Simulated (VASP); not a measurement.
# A VASP 6.6.1 relaxation on Li2S

INCAR

```
LREAL = .FALSE.
ALGO = Conjugate
IBRION = 2
NBANDS = 13
ENCUT = 600
LASPH = .TRUE.
PREC = Accurate
ISYM = 1
ISIF = 3
ISMEAR = -1
EDIFFG = -0.01
NSW = 40
NELM = 120
GGA = CA
SIGMA = 0.02
EDIFF = 1E-7
LCHARG = .FALSE.
LWAVE = .FALSE.
```

KPOINTS

```
KPOINTS created by Atomic Simulation Environment
0
Gamma
8 8 8
0 0 0
```

POSCAR

```
S  Li
 1.0000000000000000
    -0.0000000000000000    2.8528286956102171    2.8528286956102171
     2.8528286956102171   -0.0000000000000000    2.8528286956102171
     2.8528286956102171    2.8528286956102171    0.0000000000000000
 S   Li
   1   2
Cartesian
 -0.0000000000000000  0.0000000000000000  0.0000000000000000
  1.4264143478051083  1.4264143478051083  1.4264143478051083
  4.2792430434153257  4.2792430434153257  4.2792430434153257
```

The recommended LDA PAW datasets give the neutral cell 12 valence electrons.

Command

```
mpirun -np 1 vasp_std
```

OSZICAR

```
N       E                     dE             d eps       ncg     rms           ort
DAV:   1     0.497550022661E+02    0.49755E+02   -0.65261E+03   377   0.106E+03
DAV:   2    -0.554378650544E+01   -0.55299E+02   -0.52843E+02   377   0.206E+02
DAV:   3    -0.131492727349E+02   -0.76055E+01   -0.75553E+01   377   0.493E+01
DAV:   4    -0.133221636019E+02   -0.17289E+00   -0.17282E+00   377   0.106E+01
DAV:   5    -0.133264149943E+02   -0.42514E-02   -0.42512E-02   377   0.129E+00
SDA:   6    -0.126110871465E+02    0.71533E+00   -0.42512E-02   377   0.119E+01   0.000E+00
CGA:   7    -0.129434188193E+02   -0.33233E+00   -0.33281E+00   377   0.725E-01  -0.314E-02
CGA:   8    -0.129751663962E+02   -0.31748E-01   -0.31833E-01   377   0.264E-01  -0.461E-03
CGA:   9    -0.129811120806E+02   -0.59457E-02   -0.59457E-02   377   0.491E-02   0.305E-05
CGA:  10    -0.129825559703E+02   -0.14439E-02   -0.14438E-02   377   0.642E-03   0.492E-06
...
CGA:   5    -0.130173327482E+02   -0.31699E-03   -0.31699E-03   377   0.229E-03  -0.284E-07
CGA:   6    -0.130174059992E+02   -0.73251E-04   -0.73250E-04   377   0.572E-04  -0.452E-08
CGA:   7    -0.130174281565E+02   -0.22157E-04   -0.22157E-04   377   0.205E-04  -0.323E-08
CGA:   8    -0.130174355603E+02   -0.74039E-05   -0.74038E-05   377   0.572E-05  -0.137E-08
CGA:   9    -0.130174376500E+02   -0.20897E-05   -0.20897E-05   377   0.204E-05  -0.171E-09
CGA:  10    -0.130174383416E+02   -0.69153E-06   -0.69153E-06   377   0.787E-06   0.526E-10
CGA:  11    -0.130174386788E+02   -0.33723E-06   -0.33723E-06   377   0.314E-06   0.695E-10
CGA:  12    -0.130174388242E+02   -0.14546E-06   -0.14546E-06   377   0.157E-06  -0.686E-12
CGA:  13    -0.130174389048E+02   -0.80553E-07   -0.80552E-07   377   0.953E-07  -0.853E-11
   3 F= -.13017439E+02 E0= -.13017439E+02  d E =-.345894E-01
```

From OUTCAR

```
k-points           NKPTS =     29   k-points in BZ     NKDIM =     29   number of bands    NBANDS=     13

   NELECT =      12.0000    total number of electrons

   dimension x,y,z NGX =    32 NGY =   32 NGZ =   32
   dimension x,y,z NGXF=    64 NGYF=   64 NGZF=   64

  energy-cutoff  :      600.00
  volume of cell :       43.11
      direct lattice vectors                 reciprocal lattice vectors
     0.000000000  2.782984155  2.782984155    -0.179663258  0.179663258  0.179663258
     2.782984155  0.000000000  2.782984155     0.179663258 -0.179663258  0.179663258
     2.782984155  2.782984155 -0.000000000     0.179663258  0.179663258 -0.179663258

 k-points in reciprocal lattice and weights: KPOINTS created by Atomic Simulation Env
   0.00000000  0.00000000  0.00000000       0.002
   0.12500000  0.00000000  0.00000000       0.016
   0.25000000  0.00000000  0.00000000       0.016
   0.37500000  0.00000000  0.00000000       0.016
   0.50000000  0.00000000  0.00000000       0.008
   0.12500000  0.12500000  0.00000000       0.012
   0.25000000  0.12500000  0.00000000       0.047
   0.37500000  0.12500000  0.00000000       0.047
   ...

 E-fermi :   2.2955

 k-point     1 :       0.0000    0.0000    0.0000
  band No.  band energies     occupation
      1     -41.2489      2.00000
      2     -41.1851      2.00000
      3      -9.3238      2.00000
      4       1.8413      2.00000
      5       1.8413      2.00000
      6       1.8413      2.00000
      7       6.2790      0.00000
      8       7.8762      0.00000
      9       7.8762      0.00000
     10       7.8762      0.00000
     11      13.1486      0.00000
     12      13.1486      0.00000
     13      14.3199      0.00000

 k-point     2 :       0.1250    0.0000    0.0000
  band No.  band energies     occupation
      1     -41.2463      2.00000
      2     -41.1877      2.00000
      3      -9.2607      2.00000
      4       1.1780      2.00000
      5       1.7389      2.00000
      6       1.7389      2.00000
      7       6.7049      0.00000
      8       8.1321      0.00000
      9       8.1321      0.00000
     10       8.3110      0.00000
     11      12.0909      0.00000
     12      12.0909      0.00000
     13      14.5255      0.00000

 k-point     3 :       0.2500    0.0000    0.0000
  band No.  band energies     occupation
      1     -41.2390      2.00000
      2     -41.1942      2.00000
      3      -9.0973      2.00000
      4      -0.0220      2.00000
      5       1.5205      2.00000
      6       1.5205      2.00000
      7       7.3401      0.00000
      8       8.4794      0.00000
      9       8.4794      0.00000
     10       9.3147      0.00000
     11      11.7082      0.00000
     12      11.7082      0.00000
     13      15.1216      0.00000

 k-point     4 :       0.3750    0.0000    0.0000
  band No.  band energies     occupation
      1     -41.2282      2.00000
      2     -41.2039      2.00000
      3      -8.9149      2.00000
      4      -0.9725      2.00000
      5       1.3331      2.00000
      6       1.3331      2.00000
      7       7.8770      0.00000
      8       8.3675      0.00000
      9       8.3675      0.00000
     10      10.1143      0.00000
     11      12.8556      0.00000
     12      12.8556      0.00000
     13      15.8130      0.00000

 ...

  Total       -0.0291144     -0.0291144     -0.0291144      0.0000000     -0.0000000     -0.0000000
  in kB       -1.0820731     -1.0820731     -1.0820731      0.0000000     -0.0000000     -0.0000000
  external PRESSURE =      -1.0820731 kB  Pullay stress =       0.0000000 kB

 POSITION                                       TOTAL-FORCE (eV/Angst)
 -----------------------------------------------------------------------------------
      0.00000      0.00000      0.00000        -0.000000      0.000000     -0.000000
      1.39149      1.39149      1.39149         0.000000     -0.000000      0.000000
      4.17448      4.17448      4.17448        -0.000000     -0.000000     -0.000000
 -----------------------------------------------------------------------------------
    total drift:                                0.000000     -0.000000      0.000000

  FREE ENERGIE OF THE ION-ELECTRON SYSTEM (eV)
  ---------------------------------------------------
  free  energy   TOTEN  =       -13.0174389048 eV

  energy  without entropy=      -13.0174389048  energy(sigma->0) =      -13.01743890
```

| ionic step | ΔE (meV/atom) | volume (Å³) | largest force (eV/Å) | pressure (GPa) | electronic steps |
| --- | --- | --- | --- | --- | --- |
| 1 | 0.0 | 46.44 | 0.000 | -3.04 | 20 |
| 2 | -9.2 | 44.49 | 0.000 | -1.46 | 14 |
| 3 | -11.5 | 43.11 | 0.000 | -0.11 | 13 |

It converged. Results: relaxed cell vector lengths 3.936, 3.936, 3.936 Å; relaxed cell volume 43.11 Å³.

On sound settings the LDA relaxation ends at 43.00 Å³.

The run took about 39 s on one core of a shared host (Intel Xeon Platinum 8488C) and held 0.18 GiB at most.
